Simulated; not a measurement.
**Eigenvalues along a path: TiC (rocksalt type)**

```yaml
crystal:
  lattice:
    - [0.00000, 2.11974, 2.11974]
    - [2.11974, 0.00000, 2.11974]
    - [2.11974, 2.11974, 0.00000]
  atoms:
    - { symbol: Ti, position: [0.00000, 0.00000, 0.00000] }
    - { symbol: C, position: [0.50000, 0.50000, 0.50000] }
```

The cell comes from a relaxation on PAW files under the same functional, begun from a prototype that needn't be the stable phase.

Computed with an electronic-structure code; functional r²SCAN, scalar-relativistic. Settings: a Γ-centred 15×15×15 k mesh, Fermi–Dirac smearing of 0.1 eV, no spin polarisation. Methods: LAPW: all electrons, basis error target 1 meV/atom.

This run: volume at 0.94 of the series' base cell.

Path points, in fractions of the reciprocal vectors: Γ (0.000, 0.000, 0.000), X (0.500, 0.000, 0.500), U (0.625, 0.250, 0.625), K (0.375, 0.375, 0.750), L (0.500, 0.500, 0.500), W (0.500, 0.250, 0.750). The distance column jumps between branches of the path. Levels in eV from the Fermi level; bands 9 to 14, counted from the lowest band of the run. The gap is zero, the pressure 18.33 GPa.

```
# k(1/Å) point b9 b10 b11 b12 b13 b14
0.000 Γ -13.54 0.88 0.88 0.88 1.77 1.77
0.185 - -13.40 0.09 0.50 0.50 0.76 1.93
0.371 - -13.03 -1.54 0.01 0.01 0.41 2.04
0.556 - -12.49 -2.90 -0.31 -0.31 -0.07 2.22
0.741 - -11.92 -3.86 -0.58 -0.46 -0.46 2.43
0.926 - -11.47 -4.30 -1.04 -0.43 -0.43 2.65
1.112 - -11.25 -4.22 -1.41 -0.30 -0.30 2.84
1.297 - -11.20 -3.89 -1.64 -0.14 -0.14 2.97
1.482 X -11.20 -3.71 -1.72 -0.07 -0.07 3.01
1.548 - -11.19 -3.71 -1.78 -0.14 -0.02 3.10
1.613 - -11.15 -3.71 -1.94 -0.32 0.11 3.34
1.679 - -11.09 -3.71 -2.18 -0.57 0.30 3.69
1.744 - -11.02 -3.70 -2.46 -0.86 0.53 3.99
1.810 - -10.93 -3.70 -2.78 -1.16 0.79 3.93
1.875 - -10.82 -3.68 -3.12 -1.46 1.08 3.85
1.941 - -10.70 -3.67 -3.46 -1.74 1.39 3.77
2.006 U -10.58 -3.80 -3.64 -2.00 1.72 3.67
2.914 K -10.58 -3.80 -3.64 -2.00 1.72 3.67
3.110 - -10.28 -4.67 -3.50 -2.61 2.72 3.30
3.307 - -10.30 -5.03 -3.23 -2.93 2.86 3.49
3.503 - -10.77 -4.67 -2.93 -2.80 2.38 3.60
3.700 - -11.53 -3.76 -2.59 -2.21 1.91 3.13
3.896 - -12.31 -2.54 -1.92 -1.45 1.49 2.47
4.093 - -12.96 -1.17 -0.94 -0.58 1.16 1.87
4.289 - -13.39 0.17 0.30 0.33 0.96 1.50
4.486 Γ -13.54 0.88 0.88 0.88 1.77 1.77
4.646 - -13.44 0.33 0.55 0.55 1.17 1.17
4.806 - -13.14 -0.68 -0.38 -0.38 1.32 1.32
4.967 - -12.68 -1.82 -1.24 -1.24 1.65 1.65
5.127 - -12.07 -3.00 -1.97 -1.97 2.08 2.08
5.288 - -11.37 -4.15 -2.56 -2.56 2.55 2.55
5.448 - -10.62 -5.20 -2.98 -2.98 2.98 2.98
5.609 - -9.97 -6.04 -3.24 -3.24 3.29 3.29
5.769 L -9.67 -6.40 -3.33 -3.33 3.41 3.41
5.900 - -9.70 -6.32 -3.32 -3.29 3.35 3.40
6.031 - -9.80 -6.10 -3.32 -3.19 3.23 3.38
6.162 - -9.94 -5.75 -3.32 -3.04 3.10 3.33
6.293 - -10.10 -5.31 -3.34 -2.87 3.03 3.24
6.424 - -10.26 -4.79 -3.36 -2.75 3.04 3.14
6.555 - -10.38 -4.25 -3.39 -2.74 3.10 3.10
6.686 - -10.47 -3.74 -3.42 -2.88 3.17 3.19
6.817 W -10.50 -3.42 -3.42 -3.07 3.22 3.22
6.910 - -10.53 -3.53 -3.28 -2.98 2.84 3.54
7.002 - -10.62 -3.60 -3.11 -2.73 2.39 3.77
7.095 - -10.74 -3.65 -2.90 -2.33 1.90 3.93
7.188 - -10.87 -3.69 -2.65 -1.83 1.39 4.02
7.280 - -11.00 -3.70 -2.37 -1.26 0.89 4.05
7.373 - -11.11 -3.71 -2.08 -0.71 0.43 3.57
7.465 - -11.17 -3.71 -1.83 -0.25 0.08 3.18
7.558 X -11.20 -3.71 -1.72 -0.07 -0.07 3.01
```

Run time: the run behind this (2 atoms in its input) took 20 s of wall time on one thread of Arm Neoverse V2, with a peak memory of 0.42 GiB. Launch command: `dft run input.yaml --threads 1 --pin off --max-ram 2048MiB --backend cpu --events-out ev --progress --plain --runs-dir out`. The host was shared with other jobs. The program was a development build.
